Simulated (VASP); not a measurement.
Set up this calculation in VASP 6.6.1, as the native input.

```yaml
Task: single point
Functional: PBEsol
Potentials_or_basis: VASP PAW PBE potentials, release 64 (Mn_pv)
Cutoff: 520 eV
k_mesh: 21 × 21 × 6
Occupations: gaussian, width 0.1 eV
Spin: no spin polarisation
Dipole_correction: no
Further_INCAR_settings: ALGO = Fast; EDIFF = 1e-06; NBANDS = 34
```

The structure of Mn lies in POSCAR:

```
Mn
1.0
    2.4534177585      0.0000000000      0.0000000000
   -1.2267088793      2.1247221049      0.0000000000
    0.0000000000      0.0000000000      7.9179604738
Mn
4
Direct
    0.0000000000      0.0000000000      0.0000000000
    0.0000000000      0.0000000000      0.5000000000
    0.3333333333      0.6666666667      0.7500000000
    0.6666666667      0.3333333333      0.2500000000
```

The cell was built by a generator and needn't be a form met in nature.

One way to write it, as run:

INCAR

```
SYSTEM = Mn
PREC = Accurate ; ENCUT = 520
EDIFF = 1E-6 ; ISMEAR = 0
SIGMA = 0.1 ; LREAL = .False.
LASPH = .True. ; NELM = 100
ALGO = Fast ; ISIF = 2
LWAVE = .False. ; LCHARG = .False.
GGA = PS ; NBANDS = 34
```

KPOINTS

```
regular mesh
0
Gamma
  21 21 6
  0 0 0
```

Potentials or basis: VASP PAW PBE potentials, release 64 (Mn_pv).

Command:

```sh
$ cat potpaw_PBE.64/Mn_pv/POTCAR > POTCAR
$ mpirun -np 1 vasp_std > vasp.out
```

It gave:

| Quantity | Value |
| --- | --- |
| Pressure | -0.1 GPa |
| Band gap on the k mesh | none (metal or under the smearing width) |

Caveat: the PAW data sets were made with another functional, which shifts forces and pressure a little; the run has no spin polarisation.

Wall time 3.8 min on 1 thread of Intel(R) Xeon(R) Platinum 8488C (Sapphire Rapids), on a shared host, peak memory 0.29 GiB.
